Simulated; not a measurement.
**BaO: levels along high-symmetry lines**

```
Ba O
1.0
     4.32720    0.00000    0.00000
    -2.16360    3.74747    0.00000
     0.00000    0.00000    6.49539
Ba O
2 2
Direct
  0.33333 0.66667 0.98884
  0.66667 0.33333 0.48884
  0.33333 0.66667 0.38716
  0.66667 0.33333 0.88716
```

Atoms are numbered in the order listed.

Conventional cell: a = 4.327 Å, b = 4.327 Å, c = 6.495 Å, α = 90.00°, β = 90.00°, γ = 120.00°. Ba (atom 1) has 4 O at 2.58 to 2.59 Å as nearest neighbours. O (atom 3) is surrounded by 4 Ba at 2.58 to 2.59 Å.

The cell was built from the wurtzite type and relaxed in the same program, and has space group P6_3mc; it needn't be a known or the stable phase.

Spin–orbit coupling is left out, though it moves levels of the heavy atoms by tenths of an eV or more.

All numbers below come from an electronic-structure code, DFT, PBE, all-electron LAPW, scalar-relativistic.

Settings: a Γ-centred 10×10×6 k mesh, Fermi–Dirac smearing of 0.05 eV, basis error target 1 meV/atom, no spin polarisation.

Points in fractions of the reciprocal vectors of this cell: Γ (0, 0, 0), M (0.5, 0, 0), K (0.333, 0.333, 0), A (0, 0, 0.5), L (0.5, 0, 0.5), H (0.333, 0.333, 0.5). The path joins them by straight lines in the order Γ–M–K–Γ–A–L–H–A–L; legs that retrace an earlier one aren't tabulated. Energies are in eV from the top of the valence band.

**Question.** List the levels at K between -20 and 6 eV.

**Answer.** -15.71 (×2), -11.24, -10.91 (×2), -10.83, -9.87 (×2), -0.97, -0.92 (×2), -0.69 (×2), 0.00, 3.42, 3.99, 4.58 (×2), 5.50.

**Question.** List the levels at M between -20 and 6 eV.

**Answer.** -15.75, -15.60, -11.15, -10.94, -10.76, -10.60, -10.10 (×2), -1.26, -1.09, -0.90, -0.67, -0.31, -0.23, 3.53, 3.90, 4.85, 4.97, 5.27.

**Question.** List the levels at L between -20 and 6 eV.

**Answer.** -15.70 (×2), -10.78 (×2), -10.71 (×2), -10.27 (×2), -1.46 (×2), -0.61 (×2), -0.56 (×2), 3.95 (×2), 5.45 (×2).

**Question.** What is the band gap?

**Answer.** 2.14 eV, indirect from K (0.333, 0.333, 0) to Γ.

Run time: the run behind this (4 atoms in its input) took 2.9 min of wall time on one thread of Arm Neoverse V1, with a peak memory of 0.5 GiB. The command was `dft run input.yaml --threads 1 --pin off --max-ram 3072MiB --backend cpu --events-out ev --progress --plain --runs-dir out`. The host was shared, and the program was a development build.
